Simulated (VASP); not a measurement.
# MoSe2 in VASP: further runs

Aim: see how the results for MoSe2 move with the level of theory and the settings. Levels: PBE, r2SCAN. Tasks: single point.

Everything below comes from runs of VASP 6.6.1. Logs are shortened: lines on timing, memory, paths and dates and some standing lists are left out, and cuts for length are marked.

## 1. The slab as given

The cell holds a slab with vacuum, 6 atoms: a = 3.303 Å, b = 3.303 Å, c = 44.295 Å, α = 90.00°, β = 90.00°, γ = 120.00°.

The cell was built by a generator and needn't be a form met in nature.

## 2. Single point, PBE

File INCAR:

```
SYSTEM = MoSe2
ALGO     = Fast           ! electronic algorithm
DIPOL    = 0.5 0.5 0.316
EDIFF    = 1E-6           ! SCF threshold, eV
ENCUT    = 520            ! plane-wave cutoff, eV
GGA      = PE             ! functional
IDIPOL   = 3            
ISIF     = 2              ! what is computed and relaxed
ISMEAR   = 0              ! smearing method
LASPH    = .True.         ! aspherical terms in the spheres
LCHARG   = .False.        ! write CHGCAR
LDIPOL   = .True.       
LREAL    = .False.        ! projectors in reciprocal space
LWAVE    = .False.        ! write WAVECAR
NBANDS   = 35             ! bands
NELM     = 100            ! most SCF steps
PREC     = Accurate       ! precision mode
SIGMA    = 0.01           ! smearing width, eV
```

File KPOINTS:

```
k-points
0
Gamma
  6 6 1
  0 0 0
```

File POSCAR:

```
MoSe2
1.0
    3.3025819745      0.0000000000      0.0000000000
   -1.6512909872      2.8601198880      0.0000000000
    0.0000000000      0.0000000000     44.2954452752
Mo Se
2 4
Direct
    0.3333333333      0.6666666667      0.2353649890
    0.0000000000      0.0000000000      0.3967541787
    0.6666666667      0.3333333333      0.2728072842
    0.6666666667      0.3333333333      0.1979467665
    0.6666666667      0.3333333333      0.4341724012
    0.6666666667      0.3333333333      0.3593118835
```

Potentials or basis: VASP PAW PBE potentials, release 64 (Mo_sv, Se).

Run with:

```console
$ cat potpaw_PBE.64/Mo_sv/POTCAR potpaw_PBE.64/Se/POTCAR > POTCAR
$ mpirun -np 1 vasp_std > vasp.out
```

OUTCAR:

```text
SYSTEM = MoSe2
   EDIFF = 1E-6
   ENCUT = 520
   GGA = PE
   ISIF = 2
   ISMEAR = 0
   LASPH = .True.
   LREAL = .False.
   NELM = 100
   PREC = Accurate

 ion  position               nearest neighbor table
   1  0.333  0.667  0.235-   4 2.53   4 2.53   4 2.53   3 2.53   3 2.53   3 2.53
   2  0.000  0.000  0.397-   5 2.53   5 2.53   5 2.53   6 2.53   6 2.53   6 2.53
   3  0.667  0.333  0.273-   1 2.53   1 2.53   1 2.53
   4  0.667  0.333  0.198-   1 2.53   1 2.53   1 2.53
   5  0.667  0.333  0.434-   2 2.53   2 2.53   2 2.53
   6  0.667  0.333  0.359-   2 2.53   2 2.53   2 2.53

  LATTYP: Found a hexagonal cell.
 ALAT       =     3.3025819745
 C/A-ratio  =    13.4123681463

  Lattice vectors:

 A1 = (   3.3025819745,   0.0000000000,   0.0000000000)
 A2 = (  -1.6512909872,   2.8601198880,   0.0000000000)
 A3 = (   0.0000000000,   0.0000000000,  44.2954452752)

Analysis of symmetry for initial positions (statically):
=====================================================================
 Subroutine PRICEL returns:
 Original cell was already a primitive cell.

 Routine SETGRP: Setting up the symmetry group for a
 hexagonal supercell.

 Subroutine GETGRP returns: Found 12 space group operations
 (whereof  6 operations were pure point group operations)
 out of a pool of 24 trial point group operations.

The static configuration has the point symmetry C_3v.
 The point group associated with its full space group is D_3d.

Analysis of symmetry for dynamics (positions and initial velocities):
=====================================================================
 Subroutine PRICEL returns:
 Original cell was already a primitive cell.

 Routine SETGRP: Setting up the symmetry group for a
 hexagonal supercell.

 Subroutine GETGRP returns: Found 12 space group operations
 (whereof  6 operations were pure point group operations)
 out of a pool of 24 trial point group operations.

The dynamic configuration has the point symmetry C_3v.
 The point group associated with its full space group is D_3d.

 Subroutine INISYM returns: Found 12 space group operations
 (whereof  6 operations are pure point group operations),
 and found     1 'primitive' translations

----------------------------------------------------------------------------------------

                                     Primitive cell

  volume of cell :     418.4050

  direct lattice vectors                    reciprocal lattice vectors
     3.302581974  0.000000000  0.000000000     0.302793392  0.174817847  0.000000000
    -1.651290987  2.860119888  0.000000000     0.000000000  0.349635693  0.000000000
     0.000000000  0.000000000 44.295445275     0.000000000  0.000000000  0.022575685

  length of vectors
     3.302581974  3.302581974 44.295445275     0.349635693  0.349635693  0.022575685

  position of ions in fractional coordinates (direct lattice)
     0.333333333  0.666666667  0.235364989
     0.000000000  0.000000000  0.396754179
     0.666666667  0.333333333  0.272807284
     0.666666667  0.333333333  0.197946767
     0.666666667  0.333333333  0.434172401
     0.666666667  0.333333333  0.359311883

  ion indices of the primitive-cell ions
   primitive index   ion index
                 1           1
                 2           2
                 3           3
                 4           4
                 5           5
                 6           6

----------------------------------------------------------------------------------------

 KPOINTS: k-points

Automatic generation of k-mesh.
 Grid dimensions read from file:
 generate k-points for:    6    6    1

 Generating k-lattice:

  Cartesian coordinates                     Fractional coordinates (reciprocal lattice)
     0.050465565  0.029136308  0.000000000     0.166666667  0.000000000  0.000000000
     0.000000000  0.058272616  0.000000000     0.000000000  0.166666667  0.000000000
     0.000000000  0.000000000  0.022575685     0.000000000  0.000000000  1.000000000

  Length of vectors
     0.058272616  0.058272616  0.022575685

  Shift w.r.t. Gamma in fractional coordinates (k-lattice)
     0.000000000  0.000000000  0.000000000

 Subroutine IBZKPT returns following result:
 ===========================================

 Found      7 irreducible k-points:

 Following reciprocal coordinates:
            Coordinates               Weight
  0.000000  0.000000  0.000000      1.000000
  0.166667 -0.000000  0.000000      6.000000
  0.333333 -0.000000  0.000000      6.000000
  0.500000 -0.000000  0.000000      3.000000
  0.166667  0.166667  0.000000      6.000000
  0.333333  0.166667  0.000000     12.000000
  0.333333  0.333333  0.000000      2.000000
   k-points           NKPTS =      7   k-points in BZ     NKDIM =      7   number of bands    NBANDS=     35
   number of dos      NEDOS =    301   number of ions     NIONS =      6
   total plane-waves  NPLWV = 263424
   dimension x,y,z NGX =    28 NGY =   28 NGZ =  336
   dimension x,y,z NGXF=    56 NGYF=   56 NGZF=  672
   ions per type =               2   4
   NGX,Y,Z   is equivalent  to a cutoff of  14.09, 14.09, 12.61 a.u.
   NGXF,Y,Z  is equivalent  to a cutoff of  28.19, 28.19, 25.22 a.u.
 SYSTEM =  MoSe2
   PREC   = accura    normal or accurate (medium, high low for compatibility)
   ISTART =      0    job   : 0-new  1-cont  2-samecut
   ICHARG =      2    charge: 1-file 2-atom 10-const
   ISPIN  =      1    spin polarized calculation?
   LNONCOLLINEAR =      F non collinear calculations
   LSORBIT =      F    spin-orbit coupling
   LASPH  =      T    aspherical Exc in radial PAW
   ENCUT  =  520.0 eV  38.22 Ry    6.18 a.u.   6.14  6.14 82.36*2*pi/ulx,y,z
   NELM   =    100;   NELMIN=  2; NELMDL= -5     # of ELM steps
   EDIFF  = 0.1E-05   stopping-criterion for ELM
   LREAL  =      F    real-space projection
   EDIFFG = 0.1E-04   stopping-criterion for IOM
   NSW    =      0    number of steps for IOM
   IBRION =     -1    ionic relax: 0-MD 1-quasi-New 2-CG
   NFREE  =      0    steps in history (QN), initial steepest desc. (CG)
   ISIF   =      2    stress and relaxation
   ISYM   =      2    0-nonsym 1-usesym 2-fastsym
   POTIM  = 0.5000    time-step for ionic-motion
   TEBEG  =    0.0;   TEEND  =   0.0 temperature during run
   PSTRESS=    0.0 pullay stress
   NELECT =      52.0000    total number of electrons
   NUPDOWN=      -1.0000    fix difference up-down
   EMIN   =  10.00;   EMAX   =-10.00  energy-range for DOS
   EFERMI =   0.00;   METHOD = LEGACY
   ISMEAR =     0;   SIGMA  =   0.01  broadening in eV -4-tet -1-fermi 0-gaus
   EFERMI_NEDOS =   21; number of points for ismear=-14 and -15
   IALGO  =     68    algorithm
   IMIX   =      4    mixing-type and parameters
     AMIX     =   0.40;   BMIX     =  1.00
     AMIX_MAG =   1.60;   BMIX_MAG =  1.00
  volume/ion in A,a.u.               =      69.73       470.59
  Fermi-wavevector in a.u.,A,eV,Ry     =   0.816978  1.543864  9.081248  0.667453
  Thomas-Fermi vector in A             =   1.927343
   LORBIT       =      0    0 simple, 1 ext, 2 COOP (PROOUT), +10 PAW based schemes
   GGA     = PE    functional components
   LHFCALC =     F    Hartree Fock is set to
   AEXX    =    0.0000 exact exchange contribution
   IVDW    =     0    specifies the selected vdW correction
   LEPSILON=     F    determine dielectric tensor
   LRPA    =     F    only Hartree local field effects (RPA)
 non-spin polarized calculation
 RMM-DIIS sequential band-by-band and
 Gauss-broadening in eV      SIGMA  =   0.01
  energy-cutoff  :      520.00
  volume of cell :      418.41
 maximum number of plane-waves:     11320
 NGX is ok and might be reduce to    28
   NGX = 13   NGY = 13   NGZ =165

 number of electron      52.0000002 magnetization

 dipolmoment           0.000000      0.000000     -0.000002 electrons x Angstroem

 Free energy of the ion-electron system (eV)
  ---------------------------------------------------
  ext. energy  EPLUGINS =         0.00000000
  ---------------------------------------------------
  free energy    TOTEN  =       -39.94070299 eV

  energy without entropy =      -39.94070299  energy(sigma->0) =      -39.94070299

 E-fermi :  -1.9363     XC(G=0):  -3.4094

 val. band max:       -2.0372269056   @ k =   0.3333   0.3333   0.0000
 cond. band min:      -0.5589107716   @ k =   0.3333   0.3333   0.0000
 fundamental gap:      1.4783161340
 Fermi energy:        -1.9362808263

 k-point     1 :       0.0000    0.0000    0.0000
  band No.  band energies     occupation
      1     -62.8458      2.00000
      2     -62.8458      2.00000
      3     -37.0065      2.00000
      4     -37.0065      2.00000
      5     -36.8290      2.00000
      6     -36.8290      2.00000
[... 27 lines left out ...]
     34       1.1373      0.00000
     35       2.7649      0.00000

 k-point     2 :       0.1667   -0.0000    0.0000
  band No.  band energies     occupation
      1     -62.8400      2.00000
      2     -62.8400      2.00000
      3     -36.9930      2.00000
      4     -36.9930      2.00000
      5     -36.8938      2.00000
      6     -36.8938      2.00000
[... 27 lines left out ...]
     34       1.3563      0.00000
     35       3.3541      0.00000

 k-point     3 :       0.3333   -0.0000    0.0000
  band No.  band energies     occupation
      1     -62.8284      2.00000
      2     -62.8284      2.00000
      3     -37.0213      2.00000
      4     -37.0213      2.00000
      5     -36.9657      2.00000
      6     -36.9657      2.00000
[... 27 lines left out ...]
     34       1.9333      0.00000
     35       4.5134      0.00000

 k-point     4 :       0.5000   -0.0000    0.0000
  band No.  band energies     occupation
      1     -62.8226      2.00000
      2     -62.8226      2.00000
      3     -37.0840      2.00000
      4     -37.0840      2.00000
      5     -36.9521      2.00000
      6     -36.9521      2.00000
[... 27 lines left out ...]
     34       2.0999      0.00000
     35       3.1773      0.00000

 k-point     5 :       0.1667    0.1667    0.0000
  band No.  band energies     occupation
      1     -62.8313      2.00000
      2     -62.8313      2.00000
      3     -36.9777      2.00000
      4     -36.9777      2.00000
      5     -36.9726      2.00000
      6     -36.9726      2.00000
[... 27 lines left out ...]
     34       1.9186      0.00000
     35       4.2940      0.00000

 k-point     6 :       0.3333    0.1667    0.0000
  band No.  band energies     occupation
      1     -62.8226      2.00000
      2     -62.8226      2.00000
      3     -37.0521      2.00000
      4     -37.0521      2.00000
      5     -36.9521      2.00000
      6     -36.9521      2.00000
[... 27 lines left out ...]
     34       2.1060      0.00000
     35       4.0342      0.00000

 k-point     7 :       0.3333    0.3333    0.0000
  band No.  band energies     occupation
      1     -62.8197      2.00000
      2     -62.8197      2.00000
      3     -37.0221      2.00000
      4     -37.0221      2.00000
      5     -36.9905      2.00000
      6     -36.9905      2.00000
[... 27 lines left out ...]
     34       2.5630      0.00000
     35       4.3264      0.00000

------------------------ aborting loop because EDIFF is reached ----------------------------------------

 vacuum level on the upper side and lower side of the slab       (xc-potential included)        -0.139        -0.139

  FORCE on cell =-STRESS in cart. coord.  units (eV):
  Direction    XX          YY          ZZ          XY          YZ          ZX
  --------------------------------------------------------------------------------------
  -------------------------------------------------------------------------------------
  Total        1.7131157      1.7131157      2.5053403      0.0000000     -0.0000000     -0.0000000
  in kB        6.5599475      6.5599475      9.5935731      0.0000000     -0.0000000     -0.0000000
  external PRESSURE =       7.5711560 kB  Pullay stress =       0.0000000 kB

 VOLUME and BASIS-vectors are now :
 -----------------------------------------------------------------------------
  energy-cutoff  :      520.00
  volume of cell :      418.41
      direct lattice vectors                 reciprocal lattice vectors
     3.302581974  0.000000000  0.000000000     0.302793392  0.174817847  0.000000000
    -1.651290987  2.860119888  0.000000000     0.000000000  0.349635693  0.000000000
     0.000000000  0.000000000 44.295445275     0.000000000  0.000000000  0.022575685

 POSITION                                       TOTAL-FORCE (eV/Angst)
 -----------------------------------------------------------------------------------
     -0.00000      1.90675     10.42560        -0.000000      0.000000     -0.007149
      0.00000      0.00000     17.57440         0.000000     -0.000000      0.007149
      1.65129      0.95337     12.08412        -0.000000      0.000000      0.247923
      1.65129      0.95337      8.76814        -0.000000     -0.000000     -0.326779
      1.65129      0.95337     19.23186        -0.000000      0.000000      0.326779
      1.65129      0.95337     15.91588         0.000000      0.000000     -0.247923
 -----------------------------------------------------------------------------------
    total drift:                               -0.000000      0.000000     -0.000006

  FREE ENERGIE OF THE ION-ELECTRON SYSTEM (eV)
  ---------------------------------------------------
  free  energy   TOTEN  =       -39.9407029856 eV

  energy  without entropy=      -39.9407029856  energy(sigma->0) =      -39.94070299

 vacuum level on the upper side and lower side of the slab         3.201         3.201
```

Wall time 2.2 min (1 thread of Intel Xeon 6975P-C (Granite Rapids), shared host); peak memory 0.57 GiB.

What came out:

```
Free energy            : -39.9407 eV
Largest force          : 0.327 eV/Å
Band gap on the k mesh : 1.48 eV, direct
```

Forces in eV/Å, atoms in the order of the input:
```
Mo   0.000  0.000 -0.007
Mo   0.000  0.000  0.007
Se   0.000  0.000  0.248
Se   0.000  0.000 -0.327
Se   0.000  0.000  0.327
Se   0.000  0.000 -0.248
```

[end of part 1 of 2]
